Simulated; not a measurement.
input.yaml

```yaml
crystal:
  lattice:
    - [0.0, 2.0199630948, 2.0199630948]
    - [2.0199630948, 0.0, 2.0199630948]
    - [2.0199630948, 2.0199630948, 0.0]
  atoms:
    - { symbol: Al, position: [0.0, 0.0, 0.0] }
hamiltonian:
  xc: pbe
  pseudopotentials:
    kind: paw
    paw:
      Al: "pseudopotentials/Al.paw"
basis:
  ecutwfc: 420
  fft_grid_basis: typed
kpoints:
  mp_grid: { grid: [13, 13, 13], shift: [0, 0, 0] }
magnetization:
  spin_polarized: false
scf:
  occupations: { method: gaussian, width: 0.01 }
  lower_state_search: "off"
output:
  stress: true
  write_density: true
  write_potential: true
  elf: true
  volumetric_format: npy
```

Terminal output

```
Engine: dft, x86_64-unknown-linux-gnu
Pseudopotentials: kind: paw
Pseudopotential: Al, paw, valence charge 3, recommended cutoff 420 eV (normal) 
Functional definition: PBE
  parameter kappa = 0.804
  parameter beta = 0.06672455060314922
  exchange = pbe_x(kappa = kappa, mu = beta*pi^2/3)
  correlation = pbe_c(beta = beta)
Crystal: 1 atoms, lattice volume = 16.484 Å³
Basis set: ecut = 420 eV, 331 PW (Γ)
Bands: 6, of which v1, the nominal top of the filled ones, is band 2 counted from 1 (1 counted from 0)
Symmetry: 48 space group operations
Space group: Fm-3m (ITA 225), of the structure as read, at distance tolerance 2.5e-5 Å
k-points: 84 of 2197
Non-local potential: Al, projectors of the file, l = 0: 2, l = 1: 2, l = 2: 1
PAW form: soft (Blöchl's): semilocal exchange-correlation on the pseudo side does not see the compensation charge
PAW one-centre angular grid: Al, 110 points (default); XC on 64 Gauss nodes
Initial density: superposition of atomic densities (neutral atoms: chi_scale 0, normalization atom), corrected by the library's trained network
Initial wavefunctions: pseudopotential atomic-orbital guess
Functional: x = pbe(κ = 0.804, μ = 0.2195149727645171), c = pbe(β = 0.06672455060314922)
SCF iter   1: F=—  HF=-537.498461 eV  |F-HF|=—  |Δ(HF+E_count)|=         —  Δρ=4.77e-4  dr2=1.26e-5  ethr=1.77e-3  ⟨swp⟩=4.9  Hψ=4489  notcnv=0
SCF iter   2: F=—  HF=-537.498484 eV  |F-HF|=—  |Δ(HF+E_count)|=   2.25e-5  Δρ=2.38e-4  dr2=2.71e-6  ethr=4.21e-7  ⟨swp⟩=2.3  Hψ=1490  notcnv=0  defer=24
iter 3 did not close the SCF: its close was put off for the readings that it lacked (scf_convergence_deferred on its scf_iter line)
SCF iter   3: F=-537.498494 eV  HF=-537.498494 eV  |F-HF|=7.32e-9  |Δ(HF+E_count)|=   1.00e-5  Δρ=1.32e-5  dr2=2.05e-8  ethr=9.03e-8  ⟨swp⟩=2.0  Hψ=578  notcnv=0  defer=24
iter 4 did not close the SCF: its close was put off for the readings that it lacked (scf_convergence_deferred on its scf_iter line)
SCF iter   4: F=-537.498494 eV  HF=-537.498494 eV  |F-HF|=2.62e-10  |Δ(HF+E_count)|=   8.18e-9  Δρ=2.99e-6  dr2=1.46e-9  ethr=6.85e-10  ⟨swp⟩=1.0  Hψ=457  notcnv=0  defer=24
iter 5 did not close the SCF: its close was put off for the readings that it lacked (scf_convergence_deferred on its scf_iter line)
SCF iter   5: F=-537.498494 eV  HF=-537.498494 eV  |F-HF|=2.27e-12  |Δ(HF+E_count)|=  2.28e-10  Δρ=2.03e-7  dr2=7.82e-12  ethr=4.85e-11  ⟨swp⟩=1.0  Hψ=457  notcnv=0  defer=24
SCF iter   6: F=-537.498494 eV  HF=-537.498494 eV  |F-HF|=1.14e-13  |Δ(HF+E_count)|=  1.25e-12  Δρ=5.18e-8  dr2=5.14e-13  ethr=1.00e-12  ⟨swp⟩=4.1  Hψ=1996  notcnv=0
SCF 1 converged in 6 iterations: F = -537.498494 eV  dr2 = 5.14e-13
SCF converged after 6 iterations
Free energy (F): -537.498494 eV
Harris-Foulkes:  -537.498494 eV  (|F-HF|=1.14e-13)
Internal energy: -537.498422 eV  (E = F + TS)
E sigma→0 (E₀):  -537.498458 eV
Entropy (-TS):   -0.000071 eV (-0.071 meV/atom)
Fermi energy:    7.873573 eV
--- Per-component energies (eV) ---
  E_band       = 10.595306
  E_kinetic    = 22.784146
  E_local      = 9.909081  (includes V_loc(G=0)·N_el)
  E_nonlocal   = 10.318407
  E_hartree    = 0.104645
  E_xc         = -39.737677
  E_vxc        = -28.964573  (∫ρ·V_xc dr)
  E_paw        = -467.338117  (= ΣΔE_a)
  E_vpaw       = -3.661043  (= ΣTr[D̂ρ^β])
  E_aug_tail   = -0.000002  (compensation charges beyond the density's cutoff)
  E_ewald      = -73.538905
  E_smearing   = -0.000071  (= −TS)
  E_closure    = 0.000000  (closes the sum)
  Σ components = -537.498494   (vs F -537.498494, Δ=0.00e0)
--- Stress (GPa, compression-positive) ---
        0.105060      -0.000000       0.000000
       -0.000000       0.105060      -0.000000
        0.000000      -0.000000       0.105060
  P = ⅓ Tr σ = 0.1051 GPa (1.051 kbar)
--- Band table (eV; the first three rows and the last of 84) ---
  k-point 0: bands = ["-3.1793", "20.4818", "20.4818", "20.4818", "22.0834", "22.0834"]
  k-point 1: bands = ["-3.0184", "18.1801", "20.0054", "20.0054", "22.7157", "22.8039"]
  k-point 2: bands = ["-2.5370", "15.0919", "19.3590", "19.3590", "22.5795", "23.9146"]
  k-point 83: bands = ["6.0547", "7.4894", "8.6330", "9.4645", "22.8335", "23.7150"]
```

Launched by

```sh
dft run input.yaml --threads 1 --pin off --max-ram 3584MiB --backend cpu --events-out ev --progress --plain --runs-dir out
```

On 1 thread of Intel(R) Xeon(R) Platinum 8259CL CPU @ 2.50GHz (Skylake/Cascade Lake) (shared host) this took about 1.2 s of wall time and 1.2 s of CPU time.
